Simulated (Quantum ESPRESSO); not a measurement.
# GaP (F-43m): zone-centre phonons, part 3 of 4

Aim: the zone-centre modes of GaP (F-43m).

Quantum ESPRESSO 7.5; DFT LDA, scalar-relativistic, plane waves, PseudoDojo norm-conserving pseudopotentials.

So far, gap on the k-mesh (eV): step 2 (a first look) 1.50; step 3 (relaxation) 1.44; step 8 (self-consistent run for the response, volume × 0.94) 1.30.

### 9. Zone-centre response, volume × 0.94

It starts from a fresh copy of the ground state of step 8.

Contents of ph.in:

```
phonons
&INPUTPH
  prefix = 'x'
  outdir = './tmp'
  fildyn = 's.dyn'
  tr2_ph = 1.0d-18
  epsil  = .true.
/
0.000000000000 0.000000000000 0.000000000000
```

Launch:

```
> OMP_NUM_THREADS=1 mpirun -n 4 ph.x -nk 4 -in ph.in > ph.out
```

Output:

```text
[banners, grids, parts of the stress and lines that vanish by symmetry left out]
[banner, memory and clock lines left out]
Program PHONON v.7.5

     ./tmp/x.save/

     IMPORTANT: XC functional enforced from input :
     Exchange-correlation= PW
                           (   1   4   0   0   0   0   0)
     Any further DFT definition will be discarded
     Please, verify this is what you really want

     G-vector sticks info

     Reading collected, re-writing distributed wavefunctions in ./tmp/

     Number and degeneracy of irreps per q-point
       N         xq(1)         xq(2)         xq(3)   N irreps
       1   0.000000000   0.000000000   0.000000000       2
        3   3

     Calculation of q =    0.0000000   0.0000000   0.0000000

     phonons

     bravais-lattice index     =            2
     lattice parameter (alat)  =       9.9727  a.u.
     unit-cell volume          =     247.9608 (a.u.)^3
     number of atoms/cell      =            2
     number of atomic types    =            2
     kinetic-energy cut-off    =      88.0000  Ry
     charge density cut-off    =     352.0000  Ry
     convergence threshold     =      1.0E-18
     beta                      =       0.7000
     number of iterations used =            4
     Exchange-correlation= PW
                           (   1   4   0   0   0   0   0)

     celldm(1)=    9.97274  celldm(2)=    0.00000  celldm(3)=    0.00000
     celldm(4)=    0.00000  celldm(5)=    0.00000  celldm(6)=    0.00000

     crystal axes: (cart. coord. in units of alat)
               a(1) = ( -0.5000  0.0000  0.5000 )
               a(2) = (  0.0000  0.5000  0.5000 )
               a(3) = ( -0.5000  0.5000  0.0000 )

     reciprocal axes: (cart. coord. in units 2 pi/alat)
               b(1) = ( -1.0000 -1.0000  1.0000 )
               b(2) = (  1.0000  1.0000  1.0000 )
               b(3) = ( -1.0000  1.0000 -1.0000 )

     Atoms inside the unit cell:

     Cartesian axes

     site n.  atom      mass           positions (alat units)
        1  Ga     69.7230   tau(    1) = (    0.00000    0.00000    0.00000  )
        2  P      30.9738   tau(    2) = (   -0.25000    0.25000    0.25000  )

     Computing dynamical matrix for
                    q = (   0.0000000   0.0000000   0.0000000 )

     25 Sym.Ops. (with q -> -q+G )

     G cutoff =  886.7712  (  27581 G-vectors)     FFT grid: ( 45, 45, 45)
     number of k points=    29
                       cart. coord. in units 2pi/alat
        k(    1) = (   0.0000000   0.0000000   0.0000000), wk =   0.0039062
        k(    2) = (  -0.1250000   0.1250000  -0.1250000), wk =   0.0312500
        k(    3) = (  -0.2500000   0.2500000  -0.2500000), wk =   0.0312500
        [... further k-points left out ...]

     PseudoPot. # 1 for Ga read from file:
     ./pseudo/Ga.upf
     Pseudo is Norm-conserving + core correction, Zval = 13.0
     Using radial grid of 1858 points,  6 beta functions with:
                l(1) =   0
                l(2) =   0
                l(3) =   1
                l(4) =   1
                l(5) =   2
                l(6) =   2

     PseudoPot. # 2 for P  read from file:
     ./pseudo/P.upf
     Pseudo is Norm-conserving + core correction, Zval =  5.0
     Using radial grid of 1298 points,  6 beta functions with:
                l(1) =   0
                l(2) =   0
                l(3) =   1
                l(4) =   1
                l(5) =   2
                l(6) =   2

     Mode symmetry, T_d (-43m)  point group:

     Electric field:
     Dielectric constant
     Born effective charges as d Force / d E

     Atomic displacements:
     There are    2 irreducible representations

     Representation     1      3 modes -  To be done

     Representation     2      3 modes -  To be done

     Alpha used in Ewald sum =   2.8000

     Electric Fields Calculation

      iter #   1   av.it.:   8.4
      thresh= 1.000E-02 alpha_mix =  0.700 |ddv_scf|^2 =  8.178E-08

      iter #   2   av.it.:  16.5
      thresh= 2.860E-05 alpha_mix =  0.700 |ddv_scf|^2 =  5.926E-09

      iter #   3   av.it.:  16.5
      thresh= 7.698E-06 alpha_mix =  0.700 |ddv_scf|^2 =  4.511E-11

      iter #   4   av.it.:  17.3
      thresh= 6.716E-07 alpha_mix =  0.700 |ddv_scf|^2 =  5.385E-12

      iter #   5   av.it.:  17.0
      thresh= 2.321E-07 alpha_mix =  0.700 |ddv_scf|^2 =  1.341E-13

      iter #   6   av.it.:  16.0
      thresh= 3.662E-08 alpha_mix =  0.700 |ddv_scf|^2 =  2.085E-15

      iter #   7   av.it.:  16.7
      thresh= 4.566E-09 alpha_mix =  0.700 |ddv_scf|^2 =  6.059E-17

      iter #   8   av.it.:  17.3
      thresh= 7.784E-10 alpha_mix =  0.700 |ddv_scf|^2 =  6.911E-20

     End of electric fields calculation

          Dielectric constant in cartesian axis

          (      11.027464863      -0.000000000      -0.000000000 )
          (      -0.000000000      11.027464863       0.000000000 )
          (      -0.000000000       0.000000000      11.027464863 )

          Effective charges (d Force / dE) in cartesian axis without acoustic sum rule applied (asr)

           atom    1  Ga    Mean Z*:        1.93636
      Ex  (        1.93636        0.00000        0.00000 )
      Ey  (        0.00000        1.93636       -0.00000 )
      Ez  (        0.00000       -0.00000        1.93636 )
           atom    2  P     Mean Z*:       -2.04879
      Ex  (       -2.04879       -0.00000        0.00000 )
      Ey  (       -0.00000       -2.04879       -0.00000 )
      Ez  (        0.00000       -0.00000       -2.04879 )

          Effective charges Sum: Mean:       -0.11242
             -0.11242       -0.00000        0.00000
             -0.00000       -0.11242       -0.00000
              0.00000       -0.00000       -0.11242

          Effective charges (d Force / dE) in cartesian axis with asr applied:
           atom    1  Ga    Mean Z*:        1.99257
      E*x (        1.99257        0.00000       -0.00000 )
      E*y (        0.00000        1.99257        0.00000 )
      E*z (       -0.00000        0.00000        1.99257 )
           atom    2  P     Mean Z*:       -1.99257
      E*x (       -1.99257       -0.00000        0.00000 )
      E*y (       -0.00000       -1.99257       -0.00000 )
      E*z (        0.00000       -0.00000       -1.99257 )

     Representation #   1 modes #   1   2   3

     Self-consistent Calculation

      iter #   1   av.it.:   7.9
      thresh= 1.000E-02 alpha_mix =  0.700 |ddv_scf|^2 =  4.597E-08

      iter #   2   av.it.:  16.7
      thresh= 2.144E-05 alpha_mix =  0.700 |ddv_scf|^2 =  3.640E-09

      iter #   3   av.it.:  16.7
      thresh= 6.033E-06 alpha_mix =  0.700 |ddv_scf|^2 =  6.185E-11

      iter #   4   av.it.:  17.1
      thresh= 7.865E-07 alpha_mix =  0.700 |ddv_scf|^2 =  6.725E-12

      iter #   5   av.it.:  17.0
      thresh= 2.593E-07 alpha_mix =  0.700 |ddv_scf|^2 =  2.285E-14

      iter #   6   av.it.:  16.8
      thresh= 1.512E-08 alpha_mix =  0.700 |ddv_scf|^2 =  1.713E-16

[...]
End of self-consistent calculation

     Convergence has been achieved

     Representation #   2 modes #   4   5   6

     Self-consistent Calculation

[...]
iter #   3   av.it.:  17.5
      thresh= 8.584E-05 alpha_mix =  0.700 |ddv_scf|^2 =  7.139E-10

      iter #   4   av.it.:  17.5
      thresh= 2.672E-06 alpha_mix =  0.700 |ddv_scf|^2 =  1.497E-11

      iter #   5   av.it.:  17.0
      thresh= 3.869E-07 alpha_mix =  0.700 |ddv_scf|^2 =  2.226E-13

      iter #   6   av.it.:  17.0
      thresh= 4.718E-08 alpha_mix =  0.700 |ddv_scf|^2 =  5.145E-15

      iter #   7   av.it.:  16.5
      thresh= 7.173E-09 alpha_mix =  0.700 |ddv_scf|^2 =  1.688E-16

      iter #   8   av.it.:  17.1
      thresh= 1.299E-09 alpha_mix =  0.700 |ddv_scf|^2 =  2.443E-18

      iter #   9   av.it.:  16.8
      thresh= 1.563E-10 alpha_mix =  0.700 |ddv_scf|^2 =  5.729E-20

     End of self-consistent calculation

     Convergence has been achieved

     Number of q in the star =    1
     List of q in the star:
          1   0.000000000   0.000000000   0.000000000

          Dielectric constant in cartesian axis

          (      11.027464863      -0.000000000      -0.000000000 )
          (      -0.000000000      11.027464863       0.000000000 )
          (      -0.000000000       0.000000000      11.027464863 )

          Effective charges (d Force / dE) in cartesian axis without acoustic sum rule applied (asr)

           atom    1  Ga    Mean Z*:        1.93636
      Ex  (        1.93636        0.00000        0.00000 )
      Ey  (        0.00000        1.93636       -0.00000 )
      Ez  (        0.00000       -0.00000        1.93636 )
           atom    2  P     Mean Z*:       -2.04879
      Ex  (       -2.04879       -0.00000        0.00000 )
      Ey  (       -0.00000       -2.04879       -0.00000 )
      Ez  (        0.00000       -0.00000       -2.04879 )

          Effective charges Sum: Mean:       -0.11242
             -0.11242       -0.00000        0.00000
             -0.00000       -0.11242       -0.00000
              0.00000       -0.00000       -0.11242

          Effective charges (d Force / dE) in cartesian axis with asr applied:
           atom    1  Ga    Mean Z*:        1.99257
      E*x (        1.99257        0.00000       -0.00000 )
      E*y (        0.00000        1.99257        0.00000 )
      E*z (       -0.00000        0.00000        1.99257 )
           atom    2  P     Mean Z*:       -1.99257
      E*x (       -1.99257       -0.00000        0.00000 )
      E*y (       -0.00000       -1.99257       -0.00000 )
      E*z (        0.00000       -0.00000       -1.99257 )

     Diagonalizing the dynamical matrix

     q = (    0.000000000   0.000000000   0.000000000 )

 **************************************************************************
     freq (    1) =       0.089870 [THz] =       2.997724 [cm-1]
     freq (    2) =       0.089870 [THz] =       2.997724 [cm-1]
     freq (    3) =       0.089870 [THz] =       2.997724 [cm-1]
     freq (    4) =      11.802577 [THz] =     393.691585 [cm-1]
     freq (    5) =      11.802577 [THz] =     393.691585 [cm-1]
     freq (    6) =      11.802577 [THz] =     393.691585 [cm-1]
 **************************************************************************

     Mode symmetry, T_d (-43m)  point group:

     freq (   1-   3) =          3.0  [cm-1]   --> T_2  G_15 P_4   I+R
     freq (   4-   6) =        393.7  [cm-1]   --> T_2  G_15 P_4   I+R
```

Elapsed: 2.1 min, on 4 MPI ranks of AMD EPYC 9R14 (Zen 4), shared host; 8.5 min of CPU time.

Numbers from this step:

```yaml
miss_of_the_charge_sum_rule: 0.1124 e
largest_acoustic_frequency_at_the_zone_centre_before_the_sum_rule: 3 cm⁻¹
highest_optical_zone_centre_mode_no_lo_to_term: 393.7 cm⁻¹
lowest_optical_zone_centre_mode: 393.7 cm⁻¹
mean_high_frequency_dielectric_constant: 11.03
largest_born_charge_in_size_third_of_the_trace: 2.049 e
```

Born charge (rows field, columns displacement), before the sum rule (e), principal values of the symmetric part by kind of site:

```csv
atom,atoms with these values,low,middle,high,mean
Ga1,1,1.94,1.94,1.94,1.94
P2,1,-2.05,-2.05,-2.05,-2.05
```

In full for Ga1:

```
1.94 0.00 0.00
0.00 1.94 0.00
0.00 0.00 1.94
```

High-frequency dielectric tensor:

```
11.03  0.00  0.00
 0.00 11.03  0.00
 0.00  0.00 11.03
```

The highest optical mode without the LO-TO term lies at 393.7 cm⁻¹.

### 10. Ground state, volume × 0.97

Contents of scf.in:

```
&CONTROL
  calculation = 'scf'
  prefix      = 'x'
  outdir      = './tmp'
  pseudo_dir  = './pseudo'
  tprnfor     = .true.
  tstress     = .true.
/
&SYSTEM
  ibrav       = 2
  celldm(1)   = 10.07772004
  nat         = 2
  ntyp        = 2
  ecutwfc     = 88.0
  occupations = 'fixed'
  nbnd        = 11
/
&ELECTRONS
  conv_thr         = 1.0d-12
  mixing_beta      = 0.7
  electron_maxstep = 100
/
ATOMIC_SPECIES
 Ga     69.7230  Ga.upf
 P      30.9738  P.upf
ATOMIC_POSITIONS crystal
 Ga     0.000000000   0.000000000   0.000000000
 P      0.250000000   0.250000000   0.250000000
K_POINTS automatic
 8 8 8 0 0 0
```

Launch:

```
> OMP_NUM_THREADS=1 mpirun -n 4 pw.x -nk 4 -in scf.in > scf.out
```

Output:

```text
[banners, grids, parts of the stress and lines that vanish by symmetry left out]
[banner, memory and clock lines left out]
Program PWSCF v.7.5

[...]
kinetic-energy cutoff     =      88.0000  Ry
     charge density cutoff     =     352.0000  Ry
     scf convergence threshold =      1.0E-12
[...]
Exchange-correlation= SLA  PW   NOGX NOGC
                           (   1   4   0   0   0   0   0)
[...]
24 Sym. Ops. (no inversion) found
[...]
number of k points=    29
[...]
End of self-consistent calculation
[...]
highest occupied, lowest unoccupied level (ev):     8.2469    9.6200
!    total energy              =    -166.69792627 Ry
[...]
convergence has been achieved in  11 iterations
[...]
atom    1 type  1   force =     0.00000000    0.00000000    0.00000000
     atom    2 type  2   force =     0.00000000    0.00000000    0.00000000
     Total force =     0.000000     Total SCF correction =     0.000000
[...]
total   stress  (Ry/bohr**3)                   (kbar)     P=       29.38
[...]
XML data file, charge density, pseudopotentials, collected wavefunctions
```

Run time: 6.4 s. Hardware: 4 MPI ranks; 25 s of CPU time.

Read from the output:

```yaml
volume_per_atom: 18.96 Å³
pressure: 2.938 GPa
gap_on_the_k_mesh: 1.373 eV
```

### 11. Zone-centre response, volume × 0.97

It starts from a fresh copy of the ground state of step 10.

ph.in is that of step 9.

Launch:

```
> OMP_NUM_THREADS=1 mpirun -n 4 ph.x -nk 4 -in ph.in > ph.out
```

Output:

```text
[banners, grids, parts of the stress and lines that vanish by symmetry left out]
[banner, memory and clock lines left out]
Program PHONON v.7.5

[...]
Exchange-correlation= PW
                           (   1   4   0   0   0   0   0)
[...]
kinetic-energy cut-off    =      88.0000  Ry
     charge density cut-off    =     352.0000  Ry
     convergence threshold     =      1.0E-18
[...]
Exchange-correlation= PW
                           (   1   4   0   0   0   0   0)
[...]
q = (   0.0000000   0.0000000   0.0000000 )
     25 Sym.Ops. (with q -> -q+G )
     G cutoff =  905.5397  (  28571 G-vectors)     FFT grid: ( 45, 45, 45)
     number of k points=    29
[...]
Mode symmetry, T_d (-43m)  point group:
[...]
Dielectric constant
[...]
End of electric fields calculation
          Dielectric constant in cartesian axis
          (      11.270848719      -0.000000000       0.000000000 )
[...]
Ey  (       -0.00000        1.98946       -0.00000 )
      Ez  (       -0.00000        0.00000        1.98946 )
           atom    2  P     Mean Z*:       -2.10468
      Ex  (       -2.10468       -0.00000       -0.00000 )
      Ey  (        0.00000       -2.10468        0.00000 )
      Ez  (       -0.00000        0.00000       -2.10468 )
          Effective charges Sum: Mean:       -0.11522
[...]
Effective charges (d Force / dE) in cartesian axis with asr applied:
           atom    1  Ga    Mean Z*:        2.04707
[...]
atom    2  P     Mean Z*:       -2.04707
[...]
q = (    0.000000000   0.000000000   0.000000000 )
[...]
freq (    1) =       0.078462 [THz] =       2.617200 [cm-1]
     freq (    2) =       0.078462 [THz] =       2.617200 [cm-1]
     freq (    3) =       0.078462 [THz] =       2.617200 [cm-1]
     freq (    4) =      11.363652 [THz] =     379.050644 [cm-1]
     freq (    5) =      11.363652 [THz] =     379.050644 [cm-1]
     freq (    6) =      11.363652 [THz] =     379.050644 [cm-1]
[...]
Mode symmetry, T_d (-43m)  point group:
     freq (   1-   3) =          2.6  [cm-1]   --> T_2  G_15 P_4   I+R
     freq (   4-   6) =        379.1  [cm-1]   --> T_2  G_15 P_4   I+R
```

The job ended after 2.3 min (4 MPI ranks; 9.1 min of CPU time).

This step gave:

```yaml
miss_of_the_charge_sum_rule: 0.1152 e
largest_acoustic_frequency_at_the_zone_centre_before_the_sum_rule: 2.62 cm⁻¹
highest_optical_zone_centre_mode_no_lo_to_term: 379.1 cm⁻¹
lowest_optical_zone_centre_mode: 379.1 cm⁻¹
mean_high_frequency_dielectric_constant: 11.27
largest_born_charge_in_size_third_of_the_trace: 2.105 e
```

Born charge (rows field, columns displacement), before the sum rule (e), principal values of the symmetric part by kind of site:

```csv
atom,atoms with these values,low,middle,high,mean
Ga1,1,1.99,1.99,1.99,1.99
P2,1,-2.10,-2.10,-2.10,-2.10
```

In full for P2:

```
-2.10  0.00  0.00
 0.00 -2.10  0.00
 0.00  0.00 -2.10
```

The highest optical mode without the LO-TO term lies at 379.1 cm⁻¹, -14.6 from the run before.

### 12. Ground state, volume × 1.03

Changes to scf.in since step 10:

```diff
@@ -10,3 +10,3 @@
   ibrav       = 2
-  celldm(1)   = 10.07772004
+  celldm(1)   = 10.28136521
   nat         = 2
```

Launch:

```
> OMP_NUM_THREADS=1 mpirun -n 4 pw.x -nk 4 -in scf.in > scf.out
```

Output:

```text
[banners, grids, parts of the stress and lines that vanish by symmetry left out]
[banner, memory and clock lines left out]
Program PWSCF v.7.5

[...]
kinetic-energy cutoff     =      88.0000  Ry
     charge density cutoff     =     352.0000  Ry
     scf convergence threshold =      1.0E-12
[...]
Exchange-correlation= SLA  PW   NOGX NOGC
                           (   1   4   0   0   0   0   0)
[...]
24 Sym. Ops. (no inversion) found
[...]
number of k points=    29
[...]
End of self-consistent calculation
[...]
highest occupied, lowest unoccupied level (ev):     7.4308    8.9227
!    total energy              =    -166.69801462 Ry
[...]
convergence has been achieved in  11 iterations
[...]
atom    1 type  1   force =     0.00000000    0.00000000   -0.00000000
     atom    2 type  2   force =     0.00000000    0.00000000    0.00000000
     Total force =     0.000000     Total SCF correction =     0.000000
[...]
total   stress  (Ry/bohr**3)                   (kbar)     P=      -24.92
[...]
XML data file, charge density, pseudopotentials, collected wavefunctions
```

Elapsed: 7 s, on 4 MPI ranks; 27 s of CPU time.

Numbers from this step:

```yaml
volume_per_atom: 20.13 Å³
pressure: -2.492 GPa
gap_on_the_k_mesh: 1.492 eV
```

### 13. Linear response at Γ, volume × 1.03

It starts from a fresh copy of the ground state of step 12.

ph.in is that of step 11.

Launch:

```
> OMP_NUM_THREADS=1 mpirun -n 4 ph.x -nk 4 -in ph.in > ph.out
```

Output:

```text
[banners, grids, parts of the stress and lines that vanish by symmetry left out]
[banner, memory and clock lines left out]
Program PHONON v.7.5

[...]
Exchange-correlation= PW
                           (   1   4   0   0   0   0   0)
[...]
kinetic-energy cut-off    =      88.0000  Ry
     charge density cut-off    =     352.0000  Ry
     convergence threshold     =      1.0E-18
[...]
Exchange-correlation= PW
                           (   1   4   0   0   0   0   0)
[...]
q = (   0.0000000   0.0000000   0.0000000 )
     25 Sym.Ops. (with q -> -q+G )
     G cutoff =  942.5068  (  30395 G-vectors)     FFT grid: ( 45, 45, 45)
     number of k points=    29
[...]
Mode symmetry, T_d (-43m)  point group:
[...]
Dielectric constant
[...]
End of electric fields calculation
          Dielectric constant in cartesian axis
          (      12.000715517       0.000000000       0.000000000 )
[...]
Ey  (       -0.00000        2.09189        0.00000 )
      Ez  (        0.00000        0.00000        2.09189 )
           atom    2  P     Mean Z*:       -2.21664
      Ex  (       -2.21664        0.00000       -0.00000 )
      Ey  (        0.00000       -2.21664        0.00000 )
      Ez  (        0.00000        0.00000       -2.21664 )
          Effective charges Sum: Mean:       -0.12475
[...]
Effective charges (d Force / dE) in cartesian axis with asr applied:
           atom    1  Ga    Mean Z*:        2.15426
[...]
atom    2  P     Mean Z*:       -2.15426
[...]
q = (    0.000000000   0.000000000   0.000000000 )
[...]
freq (    1) =       0.104881 [THz] =       3.498446 [cm-1]
     freq (    2) =       0.104881 [THz] =       3.498446 [cm-1]
     freq (    3) =       0.104881 [THz] =       3.498446 [cm-1]
     freq (    4) =      10.561544 [THz] =     352.295173 [cm-1]
     freq (    5) =      10.561544 [THz] =     352.295173 [cm-1]
     freq (    6) =      10.561544 [THz] =     352.295173 [cm-1]
[...]
Mode symmetry, T_d (-43m)  point group:
     freq (   1-   3) =          3.5  [cm-1]   --> T_2  G_15 P_4   I+R
     freq (   4-   6) =        352.3  [cm-1]   --> T_2  G_15 P_4   I+R
```

Wall time 2.1 min (4 MPI ranks); 8.6 min of CPU time.

Numbers from this step:

```
miss of the charge sum rule                                       : 0.1248 e
largest acoustic frequency at the zone centre before the sum rule : 3.5 cm⁻¹
highest optical zone-centre mode (no LO-TO term)                  : 352.3 cm⁻¹
lowest optical zone-centre mode                                   : 352.3 cm⁻¹
mean high-frequency dielectric constant                           : 12.00
largest Born charge in size (third of the trace)                  : 2.217 e
```

Born charge (rows field, columns displacement), before the sum rule (e), principal values of the symmetric part by kind of site:

```
atom  atoms with these values    low  middle   high   mean
 Ga1                        1   2.09    2.09   2.09   2.09
  P2                        1  -2.22   -2.22  -2.22  -2.22
```

In full for Ga1:

```
2.09 0.00 0.00
0.00 2.09 0.00
0.00 0.00 2.09
```

The highest optical mode without the LO-TO term lies at 352.3 cm⁻¹, -26.8 from the run before.

(Continued in part 4 of 4.)

[Host names and launcher messages were left out of these logs when they were recorded.]

[Logs are printed without paths, hosts, clocks, repeated set-up lines and the standing remarks that a program may print on its own settings, such as how far it seeks lower states.]

[Hosts, paths, dates, database ids (printed as entryN), source tags and the programs' standing remarks are cut or masked in the printed files.]
